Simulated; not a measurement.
Kick test of a cell of LiH3O2

The structure comes from a generated guess, relaxed at this level; another structure or a mixture of phases may lie lower.

These are results of DFT PBE, scalar-relativistic, plane waves, PAW, not measurements. Settings: cutoff 420 eV, Γ-centred mesh 6×6×6 on the computed 6-atom cell, Gaussian smearing of 0.02 eV; no spin polarisation.

The cell below (6 atoms, space group Amm2 (No. 38)) is relaxed within its symmetry.

```xyz
6
Lattice="3.6124 0.0000 0.0000 0.0000 2.3833 4.0688 0.0000 -2.3833 4.0688" Properties=species:S:1:pos:R:3 pbc="T T T"
Li    0.0000    0.0000    6.2834
H     1.8062    0.0000    4.8766
H     1.8062   -0.8058    2.4865
H     1.8062    0.8058    2.4865
O     1.8062    0.0000    5.8662
O     1.8062    0.0000    3.0751
```

For the test a repeat of it with 12 atoms (edges 3.61, 4.72, 8.23 Å) was strained at random (σ = 1.5 % a component), the atoms were moved at random (σ = 0.15 Å), and all was relaxed again on a coarse 4×4×2 mesh (in the run’s order of axes) with 0.10 eV smearing, with no symmetry imposed.

Weakly bound directions are ill-defined at this level, which has no dispersion term.

Q: Is the structure stable against such a distortion?

A: It doesn't return. The energy falls by 58 meV/atom on that mesh, the volume changes by -9.4 %, and the end has space group Pc (No. 7) at a loose tolerance. Relaxed again on an 8×6×4 mesh with 0.02 eV smearing, the new structure lies 59 meV/atom below the first (mesh in the axes of the run's cell; the cell below is made exact in the group named). Space group Pc (No. 7), monoclinic, a = 4.334 Å, b = 3.247 Å, c = 9.177 Å, β = 104.3°. Li has 3 O at 1.87–1.95 Å; H on its first site is surrounded by 1 O at 0.98 Å; around H on its second site lies 1 O at 0.98 Å; around O on its first site lie 1 H at 0.98 Å, 1 H at 1.40 Å and 2 Li at 1.87–1.88 Å; 2 more sites not described.

```
CELL_PARAMETERS angstrom
4.33410 0.00000 0.00000
0.00000 3.24741 0.00000
-2.27277 0.00000 8.89061
ATOMIC_POSITIONS crystal
Li 0.51178 0.27041 0.56703
Li 0.51178 0.72959 0.06703
H 0.81710 0.77018 0.73464
H 0.81710 0.22982 0.23464
H 0.21804 0.38380 0.85158
H 0.21804 0.61620 0.35158
H 0.41738 0.71727 0.77678
H 0.41738 0.28273 0.27678
O 0.59943 0.77310 0.67121
O 0.59943 0.22690 0.17121
O 0.27328 0.67546 0.85826
O 0.27328 0.32454 0.35826
```

Wall time of the runs, where recorded: PBE single point (12 atoms), 2 s; PBE cell relaxation (3 runs, 6 to 12 atoms), 10 s to 4.3 min each. They ran on one thread of AMD EPYC 9R45 (Zen 5). Launch command: `dft run input.yaml --threads 1 --pin off --max-ram 2560MiB --backend cpu --events-out ev --progress --plain --runs-dir out`. The times give a sense of scale, and aren't a controlled comparison. The hosts were shared, so the times are rough. The program was a development build.
